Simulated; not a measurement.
Runs of the program on ZrB. The structure is orthorhombic, space group Pmm2 (No. 25). Conventional cell: a = 3.306 Å, b = 3.355 Å, c = 2.943 Å, α = 90.00°, β = 90.00°, γ = 90.00°. Zr (site symmetry mm2) has 8 B at 2.60 to 2.99 Å and 2 Zr at 2.94 Å as nearest neighbours. Around B (site symmetry mm2) lie 8 Zr at 2.60 to 2.99 Å and 2 B at 2.94 Å. The cell was built by a generator and needn't be a form met in nature.

| task | level | cell | cutoff (eV) | points for each segment of the path | gap on the mesh (eV) | pressure (GPa) | relaxed volume (Å³/atom) | largest force (eV/Å) |
| --- | --- | --- | --- | --- | --- | --- | --- | --- |
| relaxation of cell and atoms | HSE03 | relaxed | 420 | - | none | 0.0 | 13.46 | - |
| band structure | HSEsol | as given | 420 | 4 | none | -20.0 | - | (c) |
| band structure | HSE06 | as given | 420 | 4 | none | -17.6 | - | 0.23 |
| relaxation of cell and atoms | HSEsol | relaxed | 420 | - | none | 0.0 | 13.18 | - |
| single point | HF | as given | 420 | - | none | (a) | - | 0.58 |
| single point | r2SCAN0 | as given | 500 | - | none | (d) | - | 0.33 |
| relaxation of cell and atoms | HSE06 | relaxed | 420 | - | none | 0.0 | (b) | - |
| single point | r2SCAN50 | as given | 500 | - | none | -18.9 | - | 0.34 |

Alike in all rows: potentials or basis built-in PAW; no spin polarisation; k mesh 4 × 4 × 5; smearing fermi-dirac 0.05 eV; the mesh is coarse, so values aren't converged.

Q: Estimate the missing entries.

A: (a) -9.4; (b) 13.43; (c) 0.22; (d) -17.4.

Caveats: all runs use coarse meshes; the PAW data sets come from PBE, with cores solved anew for the run's functional, which leaves a small shift of forces and pressure; the thresholds are loose for stress (some runs); so large a pressure means that the cell lies far from this level's equilibrium, or that cutoff or potentials fall short (some runs); the volume moved by over 15 % (some runs); the plane-wave basis is chosen anew once the cell has moved, so the energies of steps on either side of that aren't comparable (some runs).

A k mesh can miss the band edges, and the runs leave out spin-orbit coupling on Zr.

A gap of «none» marks a metal or a gap under the smearing width.

Run times: 8 timed runs behind this (inputs of 2 atoms) took 15 s to 2.6 min of wall time each (median 73 s), on 2 threads of AMD EPYC 7R13 (Zen 3) or Arm Neoverse V1, plus one NVIDIA H100 GPU for 6 of the runs. For example: r2SCAN0 single point, 15 s on one NVIDIA H100 GPU, with 2 threads; HSE06 band structure, 26 s on one NVIDIA H100 GPU, with 2 threads; HF single point, 46 s on one NVIDIA H100 GPU, with 2 threads; HSEsol band structure, 1.7 min on 2 threads; HSEsol cell relaxation, 2.1 min on one NVIDIA H100 GPU, with 2 threads; HSE03 cell relaxation, 2.6 min on 2 threads. Each time covers all that its run computed. The hosts were shared, so the times are rough. The program was a development build.
